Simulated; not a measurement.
Input

```yaml
crystal:
  lattice:
    - [0.0, 3.385465232, 3.385465232]
    - [3.385465232, 0.0, 3.385465232]
    - [3.385465232, 3.385465232, 0.0]
  atoms:
    - { symbol: Mg, position: [0.125, 0.125, 0.125] }
    - { symbol: Mg, position: [0.875, 0.875, 0.875] }
hamiltonian:
  xc: pbe
  pseudopotentials:
    kind: paw
    paw:
      Mg: "pseudopotentials/Mg.paw"
basis:
  ecutwfc: 420
  fft_grid_basis: typed
kpoints:
  mp_grid: { grid: [9, 9, 9], shift: [0, 0, 0] }
magnetization:
  spin_polarized: false
scf:
  occupations: { method: fermi_dirac, width: 0.1 }
  lower_state_search: "off"
output:
  stress: true
  write_density: true
  write_potential: true
  elf: true
  volumetric_format: npy
```

Output

```
Engine: dft, x86_64-unknown-linux-gnu
Pseudopotentials: kind: paw
Pseudopotential: Mg, paw, valence charge 10, recommended cutoff 420 eV (normal) 
Functional definition: PBE
  parameter kappa = 0.804
  parameter beta = 0.06672455060314922
  exchange = pbe_x(kappa = kappa, mu = beta*pi^2/3)
  correlation = pbe_c(beta = beta)
Crystal: 2 atoms, lattice volume = 77.604 Å³
Basis set: ecut = 420 eV, 1471 PW (Γ)
Bands: 14, of which v1, the nominal top of the filled ones, is band 10 counted from 1 (9 counted from 0)
Symmetry: 48 space group operations
Space group: Fd-3m (ITA 227), of the structure as read, at distance tolerance 4.3e-5 Å
k-points: 35 of 729
Non-local potential: Mg, projectors of the file, l = 0: 3, l = 1: 2, l = 2: 1
PAW form: soft (Blöchl's): semilocal exchange-correlation on the pseudo side does not see the compensation charge
PAW one-centre angular grid: Mg, 110 points (default); XC on 64 Gauss nodes
Initial density: superposition of atomic densities (neutral atoms: chi_scale 0, normalization atom), corrected by the library's trained network
Initial wavefunctions: pseudopotential atomic-orbital guess
Functional: x = pbe(κ = 0.804, μ = 0.2195149727645171), c = pbe(β = 0.06672455060314922)
SCF iter   1: F=—  HF=-3846.083825 eV  |F-HF|=—  |Δ(HF+E_count)|=         —  Δρ=7.68e-4  dr2=6.87e-4  ethr=1.77e-3  ⟨swp⟩=5.5  Hψ=2628  notcnv=0
SCF iter   2: F=—  HF=-3846.083652 eV  |F-HF|=—  |Δ(HF+E_count)|=   1.73e-4  Δρ=4.59e-4  dr2=2.57e-4  ethr=3.43e-6  ⟨swp⟩=2.8  Hψ=1070  notcnv=0
SCF iter   3: F=—  HF=-3846.083866 eV  |F-HF|=—  |Δ(HF+E_count)|=   2.14e-4  Δρ=1.80e-4  dr2=5.71e-5  ethr=1.28e-6  ⟨swp⟩=2.0  Hψ=556  notcnv=0
SCF iter   4: F=—  HF=-3846.083856 eV  |F-HF|=—  |Δ(HF+E_count)|=   9.08e-6  Δρ=8.96e-5  dr2=1.74e-5  ethr=2.85e-7  ⟨swp⟩=2.0  Hψ=532  notcnv=0
SCF iter   5: F=—  HF=-3846.083860 eV  |F-HF|=—  |Δ(HF+E_count)|=   3.15e-6  Δρ=1.16e-4  dr2=1.96e-5  ethr=8.68e-8  ⟨swp⟩=2.9  Hψ=852  notcnv=0
SCF iter   6: F=—  HF=-3846.083859 eV  |F-HF|=—  |Δ(HF+E_count)|=   8.26e-7  Δρ=5.38e-5  dr2=4.18e-6  ethr=8.68e-8  ⟨swp⟩=1.0  Hψ=489  notcnv=0
SCF iter   7: F=—  HF=-3846.083859 eV  |F-HF|=—  |Δ(HF+E_count)|=   2.53e-7  Δρ=1.39e-5  dr2=2.81e-7  ethr=2.09e-8  ⟨swp⟩=1.0  Hψ=489  notcnv=0
SCF iter   8: F=-3846.083858 eV  HF=-3846.083858 eV  |F-HF|=1.47e-9  |Δ(HF+E_count)|=   4.49e-8  Δρ=1.99e-6  dr2=5.85e-9  ethr=5.00e-10  ⟨swp⟩=7.4  Hψ=2303  notcnv=0
SCF 1 converged in 8 iterations: F = -3846.083858 eV  dr2 = 5.85e-9
SCF converged after 8 iterations
Free energy (F): -3846.083858 eV
Harris-Foulkes:  -3846.083858 eV  (|F-HF|=1.47e-9)
Internal energy: -3846.044659 eV  (E = F + TS)
E sigma→0 (E₀):  -3846.064259 eV
Entropy (-TS):   -0.039200 eV (-19.600 meV/atom)
Fermi energy:    1.998985 eV
--- Per-component energies (eV) ---
  E_band       = -791.088578
  E_kinetic    = 147.053102
  E_local      = -3797.666940  (includes V_loc(G=0)·N_el)
  E_nonlocal   = 193.006769
  E_hartree    = 1397.538240
  E_xc         = -54.407011
  E_vxc        = -70.112551  (∫ρ·V_xc dr)
  E_paw        = -585.965817  (= ΣΔE_a)
  E_vpaw       = -58.443568  (= ΣTr[D̂ρ^β])
  E_aug_tail   = -0.000006  (compensation charges beyond the density's cutoff)
  E_ewald      = -1145.602994
  E_smearing   = -0.039200  (= −TS)
  E_closure    = -0.000000  (closes the sum)
  Σ components = -3846.083858   (vs F -3846.083858, Δ=0.00e0)
--- Stress (GPa, compression-positive) ---
        0.496099      -0.000000       0.000000
        0.000000       0.496099       0.000000
       -0.000000       0.000000       0.496099
  P = ⅓ Tr σ = 0.4961 GPa (4.961 kbar)
--- Band table (eV; the first three rows and the last of 35) ---
  k-point 0: bands = ["-74.3412", "-74.3349", "-41.1079", "-41.1079", "-41.1079", "-41.0855", "-41.0855", "-41.0855", "-3.0416", "5.2813", "5.2813", "5.2813", "6.3412", "6.3412"]
  k-point 1: bands = ["-74.3411", "-74.3350", "-41.1082", "-41.1082", "-41.1078", "-41.0857", "-41.0853", "-41.0853", "-2.9269", "4.2256", "5.0538", "5.0538", "6.5054", "6.6585"]
  k-point 2: bands = ["-74.3407", "-74.3354", "-41.1088", "-41.1088", "-41.1073", "-41.0863", "-41.0847", "-41.0847", "-2.5869", "2.7166", "4.7316", "4.7316", "6.3055", "6.9399"]
  k-point 34: bands = ["-74.3385", "-74.3376", "-41.1120", "-41.1115", "-41.0987", "-41.0949", "-41.0820", "-41.0816", "-0.2831", "0.5448", "1.7881", "2.2761", "6.8760", "6.9812"]
```

Command:

```sh
dft run input.yaml --threads 1 --pin off --max-ram 3584MiB --backend cpu --events-out ev --progress --plain --runs-dir out
```

On 1 thread of Intel(R) Xeon(R) Platinum 8259CL CPU @ 2.50GHz (Skylake/Cascade Lake) (shared host) this took about 2.6 s of wall time and 2.6 s of CPU time.
